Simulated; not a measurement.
input.yaml

```yaml
crystal:
  lattice:
    - [4.0770582338, 0.0, 0.0]
    - [-2.0385291169, 3.5308360031, 0.0]
    - [0.0, 0.0, 2.4992366973]
  atoms:
    - { symbol: Cr, position: [0.0, 0.0, 0.0], spin: 1.5 }
    - { symbol: Cr, position: [0.3333333333, 0.6666666667, 0.5], spin: 1.5 }
    - { symbol: Cr, position: [0.6666666667, 0.3333333333, 0.5], spin: 1.5 }
hamiltonian:
  xc: pbesol
  pseudopotentials:
    kind: paw
    paw:
      Cr: "pseudopotentials/Cr.paw"
basis:
  ecutwfc: 420
  fft_grid_basis: typed
kpoints:
  mp_grid: { grid: [9, 9, 13], shift: [0, 0, 0] }
magnetization:
  spin_polarized: true
scf:
  occupations: { method: fermi_dirac, width: 0.05 }
relax:
  max_steps: 60
  f_tol: 0.01
  cell: {}
output:
  write_density: true
  write_potential: true
  elf: true
  volumetric_format: npy
```

Terminal output

```
Warning: the record states the generating functional pbe (its physics header spells it `PBE`), which answers neither for hamiltonian.xc's functional nor for the pbesol family's — results may be inconsistent (PPs are generated against a specific XC)
Engine: dft, x86_64-unknown-linux-gnu
Pseudopotentials: kind: paw
Pseudopotential: Cr, paw, valence charge 14, recommended cutoff 420 eV (normal) 
Functional definition: PBEsol
  exchange = pbesol_x
  correlation = pbesol_c
Crystal: 3 atoms, lattice volume = 35.978 Å³
Basis set: ecut = 420 eV, 681 PW (Γ), exchange–correlation on 60×60×36 points (8 copies of the dense FFT grid, shifted against one another)
Bands: 28, of which v1, the nominal top of the filled ones, is band 21 counted from 1 (20 counted from 0)
Symmetry: 24 space group operations
Space group: P6/mmm (ITA 191), of the structure as read, at distance tolerance 3.3e-5 Å
Magnetic group: BNS 191.233 (UNI 1463), of the structure as read, at distance tolerance 3.3e-5 Å
k-points: 84 of 1053
Non-local potential: Cr, projectors of the file, l = 0: 3, l = 1: 2, l = 2: 3, l = 3: 1
PAW form: soft (Blöchl's): semilocal exchange-correlation on the pseudo side does not see the compensation charge
PAW frozen core: Cr, regenerated for the run's functional, and the local potential with it (the file was generated under x = pbe(κ = 0.804, μ = 0.2195149727645171), c = pbe(β = 0.06672455060314922))
PAW one-centre angular grid: Cr, 590 points (default); XC on 64 Gauss nodes
Initial density: superposition of atomic densities (chi_scale 0.1, normalization cell)
Starting moments: Σ|m| = 4.5 μB on 3 of 3 sites
Initial wavefunctions: pseudopotential atomic-orbital guess
Functional: x = pbesol(κ = 0.804, μ = 0.12345679012345678), c = pbesol(β = 0.046)
SCF iter   1: F=—  HF=-10052.553006 eV  |F-HF|=—  |Δ(HF+E_count)|=         —  Δρ=1.49e-1 (↑1.49e-1 ↓8.69e-2)  dr2=1.61e1  dr2_m=4.60e-1  M=3.149 μB ∫|m|=3.149 μB  β_m=0.30  ethr=3.10e-3  ⟨swp⟩=3.3  Hψ=15067  notcnv=0
Mixer restart at iter 1: flushing history
SCF iter   2: F=—  HF=-10047.654679 eV  |F-HF|=—  |Δ(HF+E_count)|=    4.90e0  Δρ=7.91e-2 (↑7.91e-2 ↓4.70e-2)  dr2=4.82e0  dr2_m=1.66e-1  M=3.141 μB ∫|m|=3.141 μB  β_m=0.45  ethr=3.10e-3  ⟨swp⟩=2.0  Hψ=10116  notcnv=0  defer=134
SCF iter   3: F=—  HF=-10045.900641 eV  |F-HF|=—  |Δ(HF+E_count)|=    1.75e0  Δρ=1.72e-2 (↑1.40e-2 ↓1.72e-2)  dr2=7.13e-2  dr2_m=3.13e-2  M=2.935 μB ∫|m|=2.936 μB  β_m=0.65  ethr=3.10e-3  ⟨swp⟩=2.6  Hψ=9541  notcnv=0  defer=133
SCF iter   4: F=—  HF=-10046.136245 eV  |F-HF|=—  |Δ(HF+E_count)|=         —  Δρ=3.11e-2 (↑3.11e-2 ↓2.64e-2)  dr2=3.31e-2  dr2_m=2.66e-1  M=1.914 μB ∫|m|=1.915 μB  β_m=0.65  ethr=1.70e-4  ⟨swp⟩=2.9  Hψ=10590  notcnv=0  defer=82
Mixer restart at iter 4: flushing history
SCF iter   5: F=—  HF=-10046.123758 eV  |F-HF|=—  |Δ(HF+E_count)|=   1.25e-2  Δρ=2.24e-2 (↑1.97e-2 ↓2.24e-2)  dr2=2.32e-1  dr2_m=1.03e-1  M=1.656 μB ∫|m|=1.658 μB  β_m=0.83  ethr=7.89e-5  ⟨swp⟩=3.1  Hψ=10299  notcnv=0  defer=79
...
SCF converged after 4 iterations
Magnetization: -0.0000 μB (21.0000 up, 21.0000 down)
Absolute magnetization: 0.0000 μB (∫|ρ↑−ρ↓|, with the PAW one-centre terms)
Spin contamination: 0.0000 ħ² per cell (⟨S²⟩ above its minimum at these occupations)
Per-site moments (μB) at R_I (Å): [(1.026010445720319e-6, 0.9302336738335937), (-3.0343494107874867e-6, 0.9302336738335937), (-3.0343494103569327e-6, 0.9302336738335937)]
Free energy (F): -10046.540917 eV
Harris-Foulkes:  -10046.540917 eV  (|F-HF|=1.09e-11)
Internal energy: -10046.503255 eV  (E = F + TS)
E sigma→0 (E₀):  -10046.522086 eV
Entropy (-TS):   -0.037662 eV (-12.554 meV/atom)
Fermi energy:    19.517671 eV
--- Per-component energies (eV) ---
  E_band       = -420.043931
  E_kinetic    = 1034.802498
  E_local      = -3537.261533  (includes V_loc(G=0)·N_el)
  E_nonlocal   = 243.565654
  E_hartree    = 1547.731964
  E_xc         = -418.073533
  E_vxc        = -535.751740  (∫ρ·V_xc dr)
  E_paw        = -3503.780463  (= ΣΔE_a)
  E_vpaw       = -720.863873  (= ΣTr[D̂ρ^β])
  E_aug_tail   = 0.001181  (compensation charges beyond the density's cutoff)
  E_ewald      = -5413.969023
  E_core_change = 0.479999  (= ΣΔE_core)
  E_smearing   = -0.037662  (= −TS)
  E_closure    = 0.000000  (closes the sum)
  Σ components = -10046.540917   (vs F -10046.540917, Δ=0.00e0)
--- Forces (eV/Å), atoms counted from 1 ---
  atom   1  Cr     0.00000000    -0.00000000     0.00000000
  atom   2  Cr     0.00000000    -0.00000000     0.00000000
  atom   3  Cr     0.00000000     0.00000000     0.00000000
  max |Σ_I F_I| component: 1.85e-16 eV/Å
--- Stress (GPa, compression-positive) ---
        0.002507       0.000000       0.000000
       -0.000000       0.002507       0.000000
        0.000000       0.000000      -0.000386
  P = ⅓ Tr σ = 0.0015 GPa (0.015 kbar)
--- Band table (eV; the first three rows and the last of 168) ---
  k-point 0 ↑: bands = ["-51.9814", "-51.8162", "-51.6984", "-23.4727", "-23.4727", "-23.4519", "-23.4519", "-22.8412", "-22.8412", "-22.7432", "-22.6050", "-22.5542", "11.6625", "15.6793", "17.1558", "17.2626", "17.2626", "17.3354", "17.3354", "17.5744", "19.1481", "19.1481", "20.9010", "20.9010", "20.9610", "20.9610", "22.3020", "22.3020"]
  k-point 1 ↑: bands = ["-51.9662", "-51.8049", "-51.6856", "-23.4619", "-23.4619", "-23.4375", "-23.4375", "-22.8377", "-22.8377", "-22.8224", "-22.6889", "-22.6320", "11.8687", "15.9024", "17.1845", "17.1845", "17.2814", "17.2814", "17.4466", "17.7984", "19.1655", "19.1655", "20.7636", "20.7636", "20.8943", "20.8943", "22.1536", "22.1536"]
  k-point 2 ↑: bands = ["-51.9235", "-51.7739", "-51.6499", "-23.4318", "-23.4318", "-23.3967", "-23.3967", "-23.0389", "-22.9190", "-22.8449", "-22.8286", "-22.8286", "12.4582", "16.5083", "16.9372", "16.9372", "17.1144", "17.1144", "18.2784", "18.4613", "19.2171", "19.2171", "20.3832", "20.3832", "20.7910", "20.7910", "21.8428", "21.8428"]
  k-point 83 ↓: bands = ["-51.6963", "-51.5567", "-51.5567", "-24.0685", "-23.9438", "-23.9438", "-23.2932", "-23.1566", "-23.1566", "-23.0401", "-23.0401", "-22.7399", "14.9268", "16.3227", "16.3227", "16.7971", "16.7971", "17.6886", "18.8754", "18.8754", "19.4157", "19.5353", "19.5353", "21.9838", "22.0242", "22.6635", "22.6635", "23.2497"]
--- Relaxed structure (7 steps of the walk, 7 accepted, 2 SCFs on fresh bases) ---
  F+E_penalty+E_count = -10046.54091749 eV   max|allowed force component| = 2.220e-16 eV/Å   (the final SCF, on the basis selected at the relaxed cell)
  cell:  # Å, volume = 34.2202 Å³
    - [4.185929935727478, 4.750882139039758e-34, 0.0]
    - [-2.092964967863739, 3.625121662801759, 0.0]
    - [0.0, 0.0, 2.2551119365662875]
  atoms:
    - { symbol: Cr, position: [2.1941111807961764e-34, 2.5757835180511173e-34, 0.0] }
    - { symbol: Cr, position: [0.3333333333333333, 0.6666666666666666, 0.49999999999999994] }
    - { symbol: Cr, position: [0.6666666666666665, 0.3333333333333333, 0.49999999999999994] }
```

Launched by

```sh
dft run input.yaml --threads 2 --pin off --max-ram 5120MiB --backend cpu --events-out ev --progress --plain --runs-dir out
```

On 2 threads of Intel(R) Xeon(R) 6975P-C (Granite Rapids) (shared host) this took about 42 s of wall time and 78 s of CPU time.
